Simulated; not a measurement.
Trial structure of Al₄Si₃, not yet relaxed:

```xyz
7
Lattice="5.0689 0.0000 0.0000 -2.5345 4.3898 0.0000 0.0000 0.0000 5.1437" Properties=species:S:1:pos:R:3 pbc="T T T"
Al    0.0000    0.0000    1.3357
Al    0.0000    0.0000    3.8080
Al    0.0000    2.9265    2.5719
Al    2.5345    1.4633    2.5719
Si    2.5345    0.0000    0.0000
Si   -1.2672    2.1949    0.0000
Si    1.2672    2.1949    0.0000
```

The calculation used DFT PBE, scalar-relativistic, plane waves, PAW. Cutoff 420 eV; k points 6×6×4 on the computed 7-atom cell (Γ-centred); Gaussian smearing, width 0.10 eV; no spin polarisation.

Energies over the elements count from the elements' standard structures at the same level, with no fitted energy shifts.

Question: How far from equilibrium is it?

Answer: The pressure is -2.0 GPa (the mean over three directions, positive in compression), the largest force is 0.62 eV/Å, and the energy is +0.27 eV/atom against the elements. The shortest distance is 2.47 Å.

Question: How much does it gain on relaxing, and where does it end?

Answer: Relaxing gains under 0.1 eV/atom (the start's value is from the coarse mesh, so the gain is rough) in 10 ionic steps and ends at +0.25 eV/atom on the finer mesh. The symmetry stays P6/mmm (No. 191). The volume per atom shrinks by 3.0 %, from 16.4 to 15.9 Å³. The shortest distance goes from 2.47 Å (Al–Al) to 2.51 Å (Al–Al and Si–Si). Conventional cell: a = 5.013 Å, c = 5.104 Å. Around Al on a site of symmetry 6mm lie 2 Al at 2.51–2.60 Å, 6 Si at 2.82 Å and 6 Al at 3.15 Å; around Al on a site of symmetry -6m2 lie 3 Al at 2.89 Å, 6 Si at 2.93 Å and 6 Al at 3.15 Å; Si is surrounded by 4 Si at 2.51 Å and 8 Al at 2.82–2.93 Å.

The last run used a 12×12×8 mesh (in the run's order of axes) for its 7-atom cell and Gaussian smearing of 0.10 eV. The relaxation can't lower the symmetry of the start. Symmetry constrained the relaxation, so the result can be a saddle point.

Wall time of the runs with 7 atoms in the input, where recorded: PBE single point, 2.3 s; PBE cell relaxation (2 runs), 9.5 to 58 s each. They ran on one thread of Arm Neoverse V2. Launch command: `dft run input.yaml --threads 1 --pin off --max-ram 2048MiB --backend cpu --events-out ev --progress --plain --runs-dir out`. This isn't a like-for-like benchmark. The hosts were shared, so the times are rough. The program was a development build.
